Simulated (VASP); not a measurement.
A run of VASP 6.6.1:

The input INCAR:

```
SYSTEM = SnS
  PREC = Accurate
  ENCUT = 600
  EDIFF = 1E-6
  ISMEAR = -1
  SIGMA = 0.05
  LREAL = .FALSE.
  LASPH = .TRUE.
  NELM = 80
  ALGO = Fast
  ISIF = 3
  LWAVE = .FALSE.
  LCHARG = .FALSE.
  GGA = BF
  LUSE_VDW = .TRUE.
  ZAB_VDW = -1.8867
  IBRION = 2
  NSW = 60
  EDIFFG = -0.02
```

The input KPOINTS:

```
regular mesh
0
G
  7 7 7
  0 0 0
```

POSCAR

```
SnS
1.0
    3.6631762100      0.0000000000      0.0000000000
    0.0000000000      3.6631762100      0.0000000000
    0.0000000000      0.0000000000      3.6631762100
Sn S
1 1
Direct
    0.0000000000      0.0000000000      0.0000000000
    0.5000000000      0.5000000000      0.5000000000
```

Potentials or basis: VASP PAW PBE potentials, release 64 (Sn_d, S).

Launch:

```sh
$ cat potpaw_PBE.64/Sn_d/POTCAR potpaw_PBE.64/S/POTCAR > POTCAR
$ mpirun -np 1 vasp_std > vasp.out
```

Hardware: 1 thread of AMD EPYC 7571 (shared host).

Question: Estimate the wall time of this run.

Answer: Wall time 3 min on 1 thread of AMD EPYC 7571 (shared host), peak memory 0.33 GiB. Counts: scf iterations 31, k points 20, ion steps 3.
